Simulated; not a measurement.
Level of theory: DFT PBE, scalar-relativistic, plane waves, PAW, and for the lanthanide a 4f-in-core norm-conserving potential. Several structures of Er3RuC were relaxed, and the powder pattern of one of them was computed from 10° to 70° in 2θ (λ = 1.5406 Å; lines under 1 % are left out).

Cu Kα1 powder pattern (kinematic, no thermal factors).
```json
{"2θ (°)": "15.19", "relative intensity": "1"}
{"2θ (°)": "23.13", "relative intensity": "4"}
{"2θ (°)": "30.65", "relative intensity": "23"}
{"2θ (°)": "35.10", "relative intensity": "22"}
{"2θ (°)": "35.43", "relative intensity": "100"}
{"2θ (°)": "40.92", "relative intensity": "1"}
{"2θ (°)": "44.49", "relative intensity": "1"}
{"2θ (°)": "47.28", "relative intensity": "16"}
{"2θ (°)": "54.48", "relative intensity": "20"}
{"2θ (°)": "63.19", "relative intensity": "19"}
{"2θ (°)": "63.81", "relative intensity": "3"}
{"2θ (°)": "66.48", "relative intensity": "21"}
{"2θ (°)": "66.68", "relative intensity": "16"}
```

Question: Which structure gives it?
1.

```cif
data_structure
_symmetry_space_group_name_H-M 'P4/mmm'
_symmetry_Int_Tables_number 123
_cell_length_a 5.1557
_cell_length_b 5.1557
_cell_length_c 4.6778
_cell_angle_alpha 90.000
_cell_angle_beta 90.000
_cell_angle_gamma 90.000
_cell_volume 124.34
loop_
_atom_site_label
_atom_site_type_symbol
_atom_site_symmetry_multiplicity
_atom_site_Wyckoff_symbol
_atom_site_fract_x
_atom_site_fract_y
_atom_site_fract_z
_atom_site_occupancy
Er1 Er 2 e 0.00000 0.50000 0.50000 1
Er2 Er 1 c 0.50000 0.50000 0.00000 1
Ru1 Ru 1 b 0.00000 0.00000 0.50000 1
C1 C 1 d 0.50000 0.50000 0.50000 1
```

2.

```cif
data_structure
_symmetry_space_group_name_H-M 'Pm-3m'
_symmetry_Int_Tables_number 221
_cell_length_a 4.7103
_cell_length_b 4.7103
_cell_length_c 4.7103
_cell_angle_alpha 90.000
_cell_angle_beta 90.000
_cell_angle_gamma 90.000
_cell_volume 104.51
loop_
_atom_site_label
_atom_site_type_symbol
_atom_site_symmetry_multiplicity
_atom_site_Wyckoff_symbol
_atom_site_fract_x
_atom_site_fract_y
_atom_site_fract_z
_atom_site_occupancy
Er1 Er 3 c 0.00000 0.50000 0.50000 1
Ru1 Ru 1 a 0.00000 0.00000 0.00000 1
C1 C 1 b 0.50000 0.50000 0.50000 1
```

3.

```cif
data_structure
_symmetry_space_group_name_H-M 'P6_3/mmc'
_symmetry_Int_Tables_number 194
_cell_length_a 6.7316
_cell_length_b 6.7316
_cell_length_c 5.1084
_cell_angle_alpha 90.000
_cell_angle_beta 90.000
_cell_angle_gamma 120.000
_cell_volume 200.47
loop_
_atom_site_label
_atom_site_type_symbol
_atom_site_symmetry_multiplicity
_atom_site_Wyckoff_symbol
_atom_site_fract_x
_atom_site_fract_y
_atom_site_fract_z
_atom_site_occupancy
Er1 Er 6 h 0.17126 0.34253 0.25000 1
Ru1 Ru 2 d 0.33333 0.66667 0.75000 1
C1 C 2 a 0.00000 0.00000 0.00000 1
```

Answer: 3. Its strongest line, at 2θ = 35.43°, has d = λ/(2 sin θ) = 2.532 Å and is the (2 0 1) reflection of the conventional P6_3/mmc cell with a = 6.732 Å, c = 5.108 Å. The others have their strongest lines at 31.1° (1); 32.9° (2).

The cells needn't be stable.

The lanthanide is trivalent by construction, without f bands, f moments or other valences.
